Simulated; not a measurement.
The cell is BaF2 as a 1T monolayer; cell and atoms were relaxed with r2SCAN. In-plane lattice: a = 4.205 Å, b = 4.205 Å, γ = 120.0°; thickness between the outer nuclei 1.89 Å. Ba has 6 F at 2.60 Å; F has 3 Ba at 2.60 Å.

```cif
data_structure
_symmetry_space_group_name_H-M 'P 1'
_symmetry_Int_Tables_number 1
_cell_length_a 4.2051
_cell_length_b 4.2051
_cell_length_c 29.8304
_cell_angle_alpha 90.000
_cell_angle_beta 90.000
_cell_angle_gamma 120.000
_cell_volume 456.82
loop_
_atom_site_label
_atom_site_type_symbol
_atom_site_fract_x
_atom_site_fract_y
_atom_site_fract_z
_atom_site_occupancy
Ba1 Ba 0.00000 0.00000 0.30171 1
F1 F 0.33333 0.66667 0.33336 1
F2 F 0.66667 0.33333 0.27005 1
```
Periodic in the plane only; c spans the vacuum.

3 runs of a PAW code on this cell differ in the functional (and in the settings that go with it). Levels are in eV from each run's valence top; v1 is the last filled band, c1 the first empty one.

Run A, mean stress -2.0 N/m (compression positive):
```
point     v5     v3     v1    c1    c2    c3
    Γ  -1.31  -0.27  -0.01  6.31  7.47  8.16
    M  -0.73  -0.19  -0.02  7.52  8.06  9.38
    K  -0.32  -0.28  -0.11  8.09  8.13  8.13
```

Run B, mean stress 0.0 N/m (compression positive):
```
point     v5     v3     v1    c1    c2     c3
    Γ  -1.26  -0.27   0.00  7.09  7.91   8.33
    M  -0.70  -0.20  -0.01  8.25  8.84  10.07
    K  -0.32  -0.27  -0.11  8.87  8.88   8.88
```

Run C, mean stress +0.3 N/m (compression positive):
```
point     v5     v3     v1    c1    c2    c3
    Γ  -1.27  -0.26   0.00  6.22  7.14  7.86
    M  -0.70  -0.18  -0.02  7.58  8.01  9.28
    K  -0.31  -0.28  -0.10  8.02  8.23  8.23
```

Q: Match the runs to LDA, PBE, r2SCAN.

A: A is LDA, B is r2SCAN, C is PBE. In order of the gap: PBE 6.22, LDA 6.31, r2SCAN 7.09 eV. The stress vanishes for r2SCAN, which relaxed the cell.

The calculation is spin-unpolarised, and the structure need not be a phase that has been made.

The runs are scalar-relativistic, without spin-orbit coupling.

Wall time of the runs with 3 atoms in the input: LDA single point, 5.1 s on 2 threads; PBE band structure, 7.1 s on 2 threads; r2SCAN single point, 13 s on 2 threads; r2SCAN relaxation, 45 s on one NVIDIA H100 GPU, with 2 threads; PBE relaxation, 1.7 min on one NVIDIA H100 GPU, with 2 threads. They ran on 2 threads of AMD EPYC 7R13 (Zen 3), plus one NVIDIA H100 GPU for 2 of the runs. This isn't a like-for-like benchmark. The hosts were shared, and the program was a development build.
